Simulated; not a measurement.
# ScB (P1): convergence with wavefunction cutoff

Aim: find how far wavefunction cutoff must go before the results for ScB settle, at PBE. This setting moves, with any that are tied to it; all else stays.

Everything below comes from runs of the program. Logs are shortened: lines on timing, memory, paths and dates and some standing lists are left out, and cuts for length are marked.

### 1 The cell of the first run

The typed cell holds 2 atoms: a = 2.706 Å, b = 2.706 Å, c = 3.539 Å, α = 90.00°, β = 90.00°, γ = 90.00°.

The cell was built by a generator and needn't be a form met in nature.

The cell isn't the ideal one: atoms moved at random, drawn with an rms of 0.05 Å.

### 2 With wavefunction cutoff 400 eV

Input file input.yaml:

```yaml
crystal:
  lattice:
    - [2.70629747, 0.0, 0.0]
    - [0.0, 2.70629747, 0.0]
    - [0.0, 0.0, 3.53915578]
  atoms:
    - { symbol: Sc, position: [0.504028, 0.506742, 0.50774] }
    - { symbol: B, position: [-0.01432, -0.008319, -0.01257] }
hamiltonian:
  xc: pbe
  pseudopotentials: { kind: paw, level: accurate }
kpoints:
  mp_grid: { grid: [7, 7, 6] }
scf:
  occupations: { method: gaussian, width: 0.05 }
output:
  forces: true
  stress: true
  eigenvalues: true
basis:
  ecutwfc: "400 eV"
```

Potentials or basis: built-in PAW earlier set.

Started as:

```sh
> dft run input.yaml --threads 2 --pin off --max-ram 5632MiB --backend cpu --events-out ev --progress --plain --runs-dir out
```

Output:

```text
Warning: basis.ecutwfc = 400 eV is below the records' recommended 920 eV, and the density's cutoff is lower with it unless basis.ecutrho_ratio is high enough to keep the records' density cutoff: compare with a run at a higher cutoff
Warning: RAYON_NUM_THREADS=2 ignored (pool sized by the plan → 2); use --threads N
Engine: dft, aarch64-unknown-linux-gnu
Pseudopotentials: kind: paw, level: accurate
Pseudopotential: Sc, paw, valence charge 11, recommended cutoff 920 eV (high), Sc.paw
Pseudopotential: B, paw, valence charge 3, recommended cutoff 760 eV (high), B.paw
Functional definition: PBE
  parameter kappa = 0.804
  parameter beta = 0.06672455060314922
  exchange = pbe_x(kappa = kappa, mu = beta*pi^2/3)
  correlation = pbe_c(beta = beta)
Crystal: 2 atoms, lattice volume = 25.921 Å³
Basis set: ecut = 400 eV, 487 PW (Γ), exchange–correlation on 36×36×48 points (8 copies of the dense FFT grid, shifted against one another)
Bands: 11, of which v1, the nominal top of the filled ones, is band 7 counted from 1 (6 counted from 0)
Symmetry: 1 space group operations
Space group: P1 (ITA 1), of the structure as read, at distance tolerance 3.0e-5 Å
k-points: 148 of 294 (time reversal used)
Non-local potential: Sc, projectors of the file, l = 0: 2, l = 1: 2, l = 2: 2, l = 3: 1
Non-local potential: B, projectors of the file, l = 0: 3, l = 1: 2
PAW form: soft (Blöchl's): semilocal exchange-correlation on the pseudo side does not see the compensation charge
PAW one-centre angular grid: Sc, 590 points (default); XC on 64 Gauss nodes
PAW one-centre angular grid: B, 110 points (default); XC on 64 Gauss nodes
Initial density: superposition of atomic densities (chi_scale 0.1, normalization cell, long waves kept (reshape's long-wave potential 0.00 eV rms))
Initial wavefunctions: pseudopotential atomic-orbital guess
Functional: x = pbe(κ = 0.804, μ = 0.2195149727645171), c = pbe(β = 0.06672455060314922)
SCF iter   1: F=—  HF=-2291.403593 eV  |F-HF|=—  |Δ(HF+E_count)|=         —  Δρ=4.36e-2  dr2=5.93e-1  ethr=3.10e-3  ⟨swp⟩=4.9  Hψ=8511  notcnv=0
preconditioner: auto → none  [metal: Δε(μ)=0.050 eV  Ē_g=6.620 eV  σ=0.050 eV  W_gap=0.47  n_scr=6 (ndim 8)  ℏωp=17.9 eV  f_vac=0.000  D(μ)=1.08/eV (n_scr^D=6)  sad-step TF]
SCF iter   2: F=—  HF=-2291.293048 eV  |F-HF|=—  |Δ(HF+E_count)|=   1.11e-1  Δρ=1.96e-2  dr2=9.74e-2  ethr=3.10e-3  ⟨swp⟩=2.0  Hψ=3373  notcnv=0  defer=8
SCF iter   3: F=—  HF=-2291.286169 eV  |F-HF|=—  |Δ(HF+E_count)|=   6.88e-3  Δρ=1.30e-2  dr2=8.13e-2  ethr=6.96e-4  ⟨swp⟩=2.0  Hψ=2729  notcnv=0  defer=8
SCF iter   4: F=—  HF=-2291.271677 eV  |F-HF|=—  |Δ(HF+E_count)|=   1.45e-2  Δρ=2.30e-3  dr2=7.28e-4  ethr=5.81e-4  ⟨swp⟩=2.2  Hψ=2728  notcnv=0  defer=8
SCF iter   5: F=—  HF=-2291.271881 eV  |F-HF|=—  |Δ(HF+E_count)|=   2.03e-4  Δρ=6.50e-4  dr2=1.50e-4  ethr=5.20e-6  ⟨swp⟩=2.6  Hψ=2665  notcnv=0  defer=8
SCF iter   6: F=—  HF=-2291.271846 eV  |F-HF|=—  |Δ(HF+E_count)|=   3.41e-5  Δρ=1.51e-4  dr2=6.87e-6  ethr=1.07e-6  ⟨swp⟩=2.2  Hψ=2131  notcnv=0  defer=8
SCF iter   7: F=—  HF=-2291.271766 eV  |F-HF|=—  |Δ(HF+E_count)|=   8.07e-5  Δρ=2.48e-5  dr2=2.04e-7  ethr=4.91e-8  ⟨swp⟩=2.0  Hψ=2064  notcnv=0  defer=8
SCF iter   8: F=-2291.271766 eV  HF=-2291.271766 eV  |F-HF|=3.64e-9  |Δ(HF+E_count)|=   2.21e-8  Δρ=6.44e-6  dr2=9.14e-9  ethr=7.14e-10  ⟨swp⟩=4.4  Hψ=5060  notcnv=0
SCF 1 converged in 8 iterations: F = -2291.271766 eV  dr2 = 9.14e-9
SCF converged after 8 iterations
Free energy (F): -2291.271766 eV
Harris-Foulkes:  -2291.271766 eV  (|F-HF|=3.64e-9)
Internal energy: -2291.269454 eV  (E = F + TS)
E sigma→0 (E₀):  -2291.270610 eV
Entropy (-TS):   -0.002312 eV (-1.156 meV/atom)
Fermi energy:    11.595887 eV
--- Per-component energies (eV) ---
  E_band       = -120.887989
  E_kinetic    = 456.978766
  E_local      = -1088.931488  (includes V_loc(G=0)·N_el)
  E_nonlocal   = 253.797391
  E_hartree    = 284.552584
  E_xc         = -192.471553
  E_vxc        = -243.411869  (∫ρ·V_xc dr)
  E_paw        = -990.856133  (= ΣΔE_a)
  E_vpaw       = -68.427183  (= ΣTr[D̂ρ^β])
  E_aug_tail   = -0.000028  (compensation charges beyond the density's cutoff)
  E_ewald      = -1014.338992
  E_smearing   = -0.002312  (= −TS)
  E_closure    = -0.000000  (closes the sum)
  Σ components = -2291.271766   (vs F -2291.271766, Δ=0.00e0)
--- Forces (eV/Å), atoms counted from 1 ---
  atom   1  Sc    -0.20725327    -0.17024425    -0.37154425
  atom   2  B      0.20725983     0.17024751     0.37155082
  max |Σ_I F_I| component: 6.57e-6 eV/Å
--- Stress (GPa, compression-positive) ---
        6.700998       0.072873       0.229713
        0.072873       6.699543       0.189505
        0.229713       0.189505     -13.692267
  P = ⅓ Tr σ = -0.0972 GPa (-0.972 kbar)
--- Band table (eV; the first three rows and the last of 148) ---
  k-point 0: bands = ["-37.4040", "-15.9065", "-15.4985", "-15.4983", "2.1443", "10.7157", "11.2034", "11.9499", "15.7791", "15.7817", "16.6259"]
  k-point 1: bands = ["-37.4017", "-15.9443", "-15.4943", "-15.4941", "2.4758", "9.4576", "11.2721", "12.8902", "14.9116", "14.9220", "16.8938"]
  k-point 2: bands = ["-37.3971", "-16.0173", "-15.4887", "-15.4885", "3.3340", "7.7202", "11.3956", "13.9099", "14.1395", "14.1495", "16.9266"]
  k-point 147: bands = ["-37.2082", "-16.5448", "-15.7624", "-15.6012", "5.6357", "8.3853", "10.1369", "12.7840", "13.6286", "15.1315", "17.2063"]
```

Run time: 1.7 s. Hardware: 2 threads of Arm Neoverse V2, shared host; peak memory 0.3 GiB.

Results:

| Quantity | Value |
| --- | --- |
| Free energy | -2291.2718 eV |
| Pressure | -0.1 GPa |
| Largest force | 0.458 eV/Å |
| Band gap on the k mesh | none (metal or under the smearing width) |

### 3 With wavefunction cutoff 500 eV

Changes to input.yaml since step 2:

```diff
@@ -20,2 +20,2 @@
 basis:
-  ecutwfc: "400 eV"
+  ecutwfc: "500 eV"
```

Potentials or basis: built-in PAW earlier set.

Started as:

```sh
> dft run input.yaml --threads 2 --pin off --max-ram 5632MiB --backend cpu --events-out ev --progress --plain --runs-dir out
```

Run time: 2.2 s. Hardware: 2 threads of Arm Neoverse V2, shared host; peak memory 0.32 GiB.

Results:

- Free energy: -2291.4221 eV
- Pressure: -0.6 GPa
- Largest force: 0.428 eV/Å
- Band gap on the k mesh: none (metal or under the smearing width)

### 4 With wavefunction cutoff 600 eV

Changes to input.yaml since step 3:

```diff
@@ -20,2 +20,2 @@
 basis:
-  ecutwfc: "500 eV"
+  ecutwfc: "600 eV"
```

Started as:

```sh
> dft run input.yaml --threads 2 --pin off --max-ram 5632MiB --backend cpu --events-out ev --progress --plain --runs-dir out
```

It took 2.9 s on 2 threads of Arm Neoverse V2, shared host; peak memory 0.35 GiB.

What came out:

* Free energy: -2291.4367 eV
* Pressure: -0.6 GPa
* Largest force: 0.431 eV/Å
* Band gap on the k mesh: none (metal or under the smearing width)

### 5 With wavefunction cutoff 700 eV

Changes to input.yaml since step 4:

```diff
@@ -20,2 +20,2 @@
 basis:
-  ecutwfc: "600 eV"
+  ecutwfc: "700 eV"
```

Started as:

```sh
> dft run input.yaml --threads 2 --pin off --max-ram 5632MiB --backend cpu --events-out ev --progress --plain --runs-dir out
```

Wall time 3.3 s (2 threads of Arm Neoverse V2, shared host); peak memory 0.37 GiB.

What came out:

```yaml
Free_energy: -2291.4385 eV
Pressure: -0.6 GPa
Largest_force: 0.431 eV/Å
Band_gap_on_the_k_mesh: none (metal or under the smearing width)
```

### 6 With wavefunction cutoff 850 eV

Changes to input.yaml since step 5:

```diff
@@ -20,2 +20,2 @@
 basis:
-  ecutwfc: "700 eV"
+  ecutwfc: "850 eV"
```

Potentials or basis: built-in PAW earlier set.

Started as:

```sh
> dft run input.yaml --threads 2 --pin off --max-ram 5632MiB --backend cpu --events-out ev --progress --plain --runs-dir out
```

It took 4.8 s on 2 threads of Arm Neoverse V2, shared host; peak memory 0.41 GiB.

The run converged. Its results:

```
Free energy            : -2291.4387 eV
Pressure               : -0.6 GPa
Largest force          : 0.431 eV/Å
Band gap on the k mesh : none (metal or under the smearing width)
```

### 7 With wavefunction cutoff 1000 eV

Changes to input.yaml since step 6:

```diff
@@ -20,2 +20,2 @@
 basis:
-  ecutwfc: "850 eV"
+  ecutwfc: "1000 eV"
```

Started as:

```sh
> dft run input.yaml --threads 2 --pin off --max-ram 5632MiB --backend cpu --events-out ev --progress --plain --runs-dir out
```

Run time: 6.4 s. Hardware: 2 threads of Arm Neoverse V2, shared host; peak memory 0.46 GiB.

Results (log left out):

```yaml
Free_energy: -2291.4388 eV
Pressure: -0.6 GPa
Largest_force: 0.431 eV/Å
Band_gap_on_the_k_mesh: none (metal or under the smearing width)
```

### 8 With wavefunction cutoff 1200 eV

Changes to input.yaml since step 7:

```diff
@@ -20,2 +20,2 @@
 basis:
-  ecutwfc: "1000 eV"
+  ecutwfc: "1200 eV"
```

Started as:

```sh
> dft run input.yaml --threads 2 --pin off --max-ram 5632MiB --backend cpu --events-out ev --progress --plain --runs-dir out
```

Wall time 7.5 s (2 threads of Arm Neoverse V2, shared host); peak memory 0.52 GiB.

Results (log left out):

- Free energy: -2291.4388 eV
- Pressure: -0.6 GPa
- Largest force: 0.431 eV/Å
- Band gap on the k mesh: none (metal or under the smearing width)

### 9 With wavefunction cutoff 1400 eV

Changes to input.yaml since step 8:

```diff
@@ -20,2 +20,2 @@
 basis:
-  ecutwfc: "1200 eV"
+  ecutwfc: "1400 eV"
```

Potentials or basis: built-in PAW earlier set.

Started as:

```sh
> dft run input.yaml --threads 2 --pin off --max-ram 5632MiB --backend cpu --events-out ev --progress --plain --runs-dir out
```

It took 10 s on 2 threads of Arm Neoverse V2, shared host; peak memory 0.59 GiB.

Results (log left out):

* Free energy: -2291.4389 eV
* Pressure: -0.6 GPa
* Largest force: 0.431 eV/Å
* Band gap on the k mesh: none (metal or under the smearing width)

### 10 With wavefunction cutoff 1700 eV

Changes to input.yaml since step 9:

```diff
@@ -20,2 +20,2 @@
 basis:
-  ecutwfc: "1400 eV"
+  ecutwfc: "1700 eV"
```

Started as:

```sh
> dft run input.yaml --threads 2 --pin off --max-ram 5632MiB --backend cpu --events-out ev --progress --plain --runs-dir out
```

Wall time 10 s (2 threads of Arm Neoverse V2, shared host); peak memory 0.63 GiB.

The run converged. Its results:

```yaml
Free_energy: -2291.4389 eV
Pressure: -0.6 GPa
Largest_force: 0.431 eV/Å
Band_gap_on_the_k_mesh: none (metal or under the smearing width)
```

### 11 Result

| wavefunction cutoff | energy less the tightest run, at zero smearing (meV/atom) | pressure (GPa) | largest force (eV/Å) | SCF cycles | CPU time (s) | peak memory (GiB) |
| --- | --- | --- | --- | --- | --- | --- |
| 400 eV | 83.58 | -0.10 | 0.458 | 8 | 3.3 | 0.3 |
| 500 eV | 8.44 | -0.62 | 0.428 | 8 | 4.2 | 0.32 |
| 600 eV | 1.13 | -0.62 | 0.431 | 8 | 5.6 | 0.35 |
| 700 eV | 0.24 | -0.62 | 0.431 | 8 | 6.5 | 0.37 |
| 850 eV | 0.13 | -0.62 | 0.431 | 8 | 9.4 | 0.41 |
| 1000 eV | 0.08 | -0.62 | 0.431 | 8 | 13 | 0.46 |
| 1200 eV | 0.05 | -0.62 | 0.431 | 8 | 15 | 0.52 |
| 1400 eV | 0.02 | -0.62 | 0.431 | 8 | 21 | 0.59 |
| 1700 eV | 0.00 | -0.62 | 0.431 | 8 | 20 | 0.63 |

Against the tightest run, the energy stays within 1 meV/atom from 700 eV on; the pressure stays within 0.1 GPa from 500 eV on; the largest force stays within 0.005 eV/Å from 500 eV on. The tightest run that finished is the yardstick and may itself not be fully converged.
